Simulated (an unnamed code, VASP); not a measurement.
Two plane-wave programs on HfSi

File INCAR:

```
SYSTEM = HfSi
ALGO     = Fast           ! electronic algorithm
EDIFF    = 1E-8           ! SCF threshold, eV
ENCUT    = 520            ! plane-wave cutoff, eV
GGA      = PE             ! functional
ISIF     = 2              ! what is computed and relaxed
ISMEAR   = -1             ! smearing method
LASPH    = .True.         ! aspherical terms in the spheres
LCHARG   = .False.        ! write CHGCAR
LEFG     = .True.       
LREAL    = .False.        ! projectors in reciprocal space
LWAVE    = .False.        ! write WAVECAR
NBANDS   = 14             ! bands
NELM     = 100            ! most SCF steps
PREC     = Accurate       ! precision mode
SIGMA    = 0.05           ! smearing width, eV
```

The input KPOINTS:

```
k-points
0
Gamma
  12 12 12
  0 0 0
```

File POSCAR:

```
HfSi
1.0
    0.0000000000      3.0085709137      3.0085709137
    3.0085709137      0.0000000000      3.0085709137
    3.0085709137      3.0085709137      0.0000000000
Hf Si
1 1
Direct
    0.0000000000      0.0000000000      0.0000000000
    0.2500000000      0.2500000000      0.2500000000
```

Input for the unnamed code:

```yaml
crystal:
  lattice:
    - [0.0, 3.0085709137, 3.0085709137]
    - [3.0085709137, 0.0, 3.0085709137]
    - [3.0085709137, 3.0085709137, 0.0]
  atoms:
    - { symbol: Hf, position: [0.0, 0.0, 0.0] }
    - { symbol: Si, position: [0.25, 0.25, 0.25] }
kpoints:
  mp_grid: { grid: [12, 12, 12] }
scf:
  occupations: { method: fermi_dirac, width: 0.05 }
hamiltonian:
  xc: pbe
  pseudopotentials: { kind: paw }
output:
  forces: true
  stress: true
  eigenvalues: true
  efg: { contact_densities: true }
```

Change from the starting cell: volume scaled by 0.98, PAW files.

Alike in both runs: task electric field gradients; functional PBE; k mesh 12 × 12 × 12; occupations fermi-dirac, width 0.05 eV; no spin polarisation.

```csv
,VASP,unnamed code
version,VASP 6.6.1,unnamed code
potentials or method,"VASP PAW PBE potentials, release 64 (Hf_pv, Si)","PAW with the unnamed code's default frozen-core files, scalar-relativistic"
plane-wave cutoff (eV),520,420
valence electrons in the cell,14,30
```

|  | VASP | unnamed code | unnamed code less VASP |
| --- | --- | --- | --- |
| pressure (GPa) | 1.2 | 1.3 | +0.12 |
| Vzz of the field gradient on the site that differs most (V/Å²) | 0.0 | 0.0 | 0.00 |

The two sets of potentials don't hold the same shells in valence. The unnamed code warned: «gradients_without_spin_orbit».

Caveats: spin-orbit coupling is left out, which moves the levels of the heavy elements. A k mesh can miss the band edges.
